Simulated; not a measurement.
**MoTe2: a single-point run**

The task is a single-point run on MoTe2. The structure is shown as the input types it. The cell is built on a prototype (CdCl2 type) and needn't be the phase found in nature.

Computed with an electronic-structure code (density functional or hybrid calculation with the settings of its input, plane waves (as first typed), unless a step's input says otherwise).

3 further runs of the same task are left out: 3 that didn't finish.

**1. The system as given**

Symmetry: R-3m, No. 166, trigonal system. The conventional cell has a = 3.502 Å, b = 3.502 Å, c = 21.206 Å, α = 90.00°, β = 90.00°, γ = 120.00°. Around Mo (site symmetry -3m) lie 6 Te at 2.73 Å. Te (site symmetry 3m) is surrounded by 3 Mo at 2.73 Å.

As a file:

```cif
data_structure
_symmetry_space_group_name_H-M 'R-3m:H'
_symmetry_Int_Tables_number 166
_cell_length_a 3.5019
_cell_length_b 3.5019
_cell_length_c 21.2063
_cell_angle_alpha 90.000
_cell_angle_beta 90.000
_cell_angle_gamma 120.000
_cell_volume 225.22
loop_
_atom_site_label
_atom_site_type_symbol
_atom_site_symmetry_multiplicity
_atom_site_Wyckoff_symbol
_atom_site_fract_x
_atom_site_fract_y
_atom_site_fract_z
_atom_site_occupancy
Mo1 Mo 3 a 0.00000 0.00000 0.00000 1
Te1 Te 6 c 0.00000 0.00000 0.24656 1
```

**2. The run**

input.yaml

```yaml
crystal:
  lattice:
    - [1.7509539888, 1.0109137567, 7.0687660149]
    - [-1.7509539888, 1.0109137567, 7.0687660149]
    - [0.0, -2.0218275135, 7.0687660149]
  atoms:
    - { symbol: Mo, position: [0.0, 0.0, 0.0] }
    - { symbol: Te, position: [0.2465646676, 0.2465646676, 0.2465646676] }
    - { symbol: Te, position: [0.7534353324, 0.7534353324, 0.7534353324] }
kpoints:
  mp_grid: { grid: [6, 6, 6] }
hamiltonian:
  xc: pbe
scf:
  occupations: { method: gaussian, width: 1.5 }
  n_extra_bands: 4
output:
  forces: true
  stress: true
  eigenvalues: true
```

Command:

```
$ dft run input.yaml --threads 4 --pin off --max-ram 3686MiB --backend cpu --events-out ev --progress --plain --runs-dir out
```

Q: Will this input give a usable result? If not, why, and what should change?

The run converged and reported no error. That alone doesn't make the input a sound one.

The suspect setting: scf.occupations.method is gaussian; scf.occupations.width is 1.5. Occupations are smeared over electronvolts, wider than many features of the bands.

To check: set scf.occupations.method to fermi_dirac and scf.occupations.width to 0.02.

Run times: of two timed runs behind this (inputs of 3 atoms), the shorter needed 1.3 s of wall time and the longer 1.5 s, on 4 threads (processor not recorded). For example: PBE single point, 1.5 s. The program was a development build.
